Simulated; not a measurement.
Input and command of a calculation (plane waves; scalar-relativistic PAW potentials unless the input names others):

```yaml
crystal:
  lattice:
    - [-1.70039062, 1.70039062, 1.09011994]
    - [1.70039062, -1.70039062, 1.09011994]
    - [1.70039062, 1.70039062, -1.09011994]
  atoms:
    - { symbol: Hf, position: [0.0, 0.0, 0.0] }
    - { symbol: B, position: [0.25, 0.75, 0.5] }
    - { symbol: B, position: [0.75, 0.25, 0.5] }
basis:
  ecutwfc: 420
kpoints:
  mp_grid: { grid: [18, 18, 18] }
hamiltonian:
  xc: pbe
scf:
  occupations: { method: gaussian, width: 0.1 }
  max_iter: 75
output:
  forces: true
  eigenvalues: true
  stress: true
```

```bash
dft run input.yaml --threads 1 --pin off --max-ram 2560MiB --backend cpu --events-out ev --progress --plain --runs-dir out
```

Abridged log:
```
Basis set: ecut = 420 eV, 259 PW (Γ), exchange–correlation on 36×36×36 points (8 copies of the dense FFT grid, shifted against one another)
Bands: 20, of which v1, the nominal top of the filled ones, is band 16 counted from 1 (15 counted from 0)
Symmetry: 16 space group operations
k-points: 480 of 5832
SCF iter   1: F=—  HF=-15997.732767 eV  |F-HF|=—  |Δ(HF+E_count)|=         —  Δρ=3.30e-1  dr2=8.48e0  ethr=1.77e-3  ⟨swp⟩=6.7  Hψ=58322  notcnv=0
SCF iter   2: F=—  HF=-15995.563024 eV  |F-HF|=—  |Δ(HF+E_count)|=    2.17e0  Δρ=2.00e-1  dr2=3.03e0  ethr=1.77e-3  ⟨swp⟩=3.2  Hψ=23281  notcnv=0  defer=91
SCF iter   3: F=—  HF=-15994.579392 eV  |F-HF|=—  |Δ(HF+E_count)|=   9.84e-1  Δρ=4.57e-2  dr2=2.08e-1  ethr=1.77e-3  ⟨swp⟩=4.2  Hψ=23514  notcnv=0  defer=94
SCF iter   4: F=—  HF=-15994.436669 eV  |F-HF|=—  |Δ(HF+E_count)|=   1.43e-1  Δρ=9.66e-3  dr2=4.93e-3  ethr=6.50e-4  ⟨swp⟩=3.2  Hψ=25259  notcnv=0  defer=89
SCF iter   5: F=—  HF=-15994.432426 eV  |F-HF|=—  |Δ(HF+E_count)|=   4.24e-3  Δρ=2.14e-3  dr2=3.25e-4  ethr=1.54e-5  ⟨swp⟩=2.5  Hψ=20593  notcnv=0  defer=87
SCF iter   6: F=—  HF=-15994.432391 eV  |F-HF|=—  |Δ(HF+E_count)|=   3.42e-5  Δρ=2.93e-4  dr2=4.61e-6  ethr=1.01e-6  ⟨swp⟩=2.7  Hψ=17771  notcnv=0  defer=87
SCF iter   7: F=—  HF=-15994.432400 eV  |F-HF|=—  |Δ(HF+E_count)|=   9.05e-6  Δρ=6.55e-5  dr2=5.13e-7  ethr=1.44e-8  ⟨swp⟩=3.3  Hψ=21515  notcnv=0  defer=87
SCF iter   8: F=-15994.432400 eV  HF=-15994.432400 eV  |F-HF|=6.32e-9  |Δ(HF+E_count)|=   1.41e-7  Δρ=8.86e-6  dr2=6.05e-9  ethr=3.13e-10  ⟨swp⟩=11.9  Hψ=72731  notcnv=0
SCF 1 converged in 8 iterations: F = -15994.432400 eV  dr2 = 6.05e-9
SCF converged after 8 iterations
Free energy (F): -15994.432400 eV
Harris-Foulkes:  -15994.432400 eV  (|F-HF|=6.32e-9)
Internal energy: -15994.429627 eV  (E = F + TS)
E sigma→0 (E₀):  -15994.431014 eV
Entropy (-TS):   -0.002773 eV (-0.924 meV/atom)
Fermi energy:    48.243421 eV
--- Forces (eV/Å), atoms counted from 1 ---
  atom   1  Hf     0.00000000     0.00000000     0.00000000
  atom   2  B      0.00000000     0.00000000     0.00000000
  atom   3  B      0.00000000     0.00000000     0.00000000
--- Stress (GPa, compression-positive) ---
     1048.418063       0.000000       0.000000
        0.000000    1048.418063       0.000000
        0.000000       0.000000    1535.999352
  P = ⅓ Tr σ = 1210.9452 GPa (12109.452 kbar)
```

Task: The run was meant for a cell not far from equilibrium. Find the fault.

Result: The fault is a lattice far too small (lattice vectors times 0.700). Setting it back cures it. The run converged all the same, with an energy at zero smearing 13.0 eV/atom above the reference's, pressure 1210.95 GPa, largest force 0.000 eV/Å, no gap on the mesh, so convergence alone doesn't show that an input is right. A reference run of the cell with lattice vectors -2.4291 2.4291 1.5573; 2.4291 -2.4291 1.5573; 2.4291 2.4291 -1.5573 Å and the atoms in their places converged, and the end of its own relaxation has pressure 0.03 GPa, largest force 0.000 eV/Å, no gap on the mesh.

Timing: of two timed runs behind this (inputs of 3 atoms), the shorter needed 29 s of wall time and the longer 2.9 min, on one thread (processor not recorded). Among them: PBE cell relaxation, 2.9 min. The program was a development build.
